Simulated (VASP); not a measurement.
# Si2HC2: single point with PBE

Si2HC2, a slab with vacuum:

```
C Si H
1.0
     3.08000    0.00000    0.00000
    -1.54000    2.66736    0.00000
     0.00000    0.00000   25.79000
C Si H
4 4 2
Direct
  0.00000 0.00000 0.33346
  0.33333 0.66667 0.43124
  0.66667 0.33333 0.52975
  0.33333 0.66667 0.62784
  0.33333 0.66667 0.35789
  0.66667 0.33333 0.45608
  0.33333 0.66667 0.55435
  0.00000 0.00000 0.65203
  0.00000 0.00000 0.71021
  0.00000 0.00000 0.29081
```

The cell was built by a generator and needn't be a form met in nature.

* Program: VASP 6.6.1
* Task: single point
* Functional: PBE
* Potentials or basis: VASP PAW PBE potentials, release 64 (C, Si, H)
* Cutoff: 520 eV
* k mesh: 9 × 9 × 1
* Occupations: gaussian, width 0.02 eV
* Spin: no spin polarisation

The largest force is 0.681 eV/Å and the band gap on the k mesh is 2.56 eV, indirect (least direct gap 3.37 eV).

Forces in eV/Å, atoms in the order of the input:
```
C    0.000  0.000  0.681
C    0.000  0.000 -0.002
C    0.000  0.000  0.001
C    0.000  0.000  0.000
Si   0.000  0.000 -0.556
Si   0.000  0.000 -0.002
Si   0.000  0.000  0.001
Si   0.000  0.000  0.013
H    0.000  0.000 -0.014
H    0.000  0.000 -0.123
```

Levels at points of the mesh, in eV from the valence-band top:
```
           k point  band 15  band 16  band 17  band 18  band 19  band 20
(0.00, 0.00, 0.00)    -0.27     0.00     0.00     3.37     5.08     5.25
```

Run time: 87 s on 1 thread of Intel(R) Xeon(R) Platinum 8559C (Emerald Rapids), on a shared host, peak memory 0.33 GiB.

As with any semilocal functional, this PBE gap is likely too small.
